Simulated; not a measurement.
Stackings of close-packed layers of BPt (capitals for B, lower case for the other element), each relaxed to a stress under 0.05 GPa; energies count from the stacking AcBaCb (R-3m).

Level of theory: DFT PBE, scalar-relativistic, plane waves, PAW.

Plane waves to 420 eV, a k mesh through Γ of 12×12×9 on the computed 4-atom cell and Gaussian smearing (0.10 eV); no spin polarisation.

Start (AbAc):

```xyz
4
Lattice="3.2062 0.0000 0.0000 -1.6031 2.7767 0.0000 0.0000 0.0000 5.2314" Properties=species:S:1:pos:R:3 pbc="T T T"
B     0.0000    0.0000    0.0000
Pt    0.0000    1.8511    1.3079
B     0.0000    0.0000    2.6157
Pt    1.6031    0.9256    3.9236
```

Relax it.

The free energy falls by 179 meV/atom. It ends far from its start (an atom moved by over half a bond, or the period changed much).

| Item | Value |
| --- | --- |
| excess energy (meV/atom) | -230.3 |
| spacing of like layers (Å) | 1.832 |
| a (Å) | 3.750 |
| gap on the mesh (eV) | 0 |

Relaxed structure:
```yaml
crystal:
  lattice:
    - [3.74977, 0.00000, 0.00000]
    - [-1.87489, 3.24740, 0.00000]
    - [0.00000, 0.00000, 3.66318]
  atoms:
    - { symbol: B, position: [0.00000, 0.00000, 0.00000] }
    - { symbol: Pt, position: [0.33333, 0.66667, 0.25000] }
    - { symbol: B, position: [0.00000, 0.00000, 0.50000] }
    - { symbol: Pt, position: [0.66667, 0.33333, 0.75000] }
```

Spin-orbit coupling is left out, which matters for the bands of heavy elements.

Small energy differences in metals hang on the k mesh (about 10 mJ/m² or 1 to 2 meV/atom on the mesh of the relaxation).

The run took 62 s on 1 thread of Intel(R) Xeon(R) 6975P-C (Granite Rapids) (shared host), peak memory 0.45 GiB.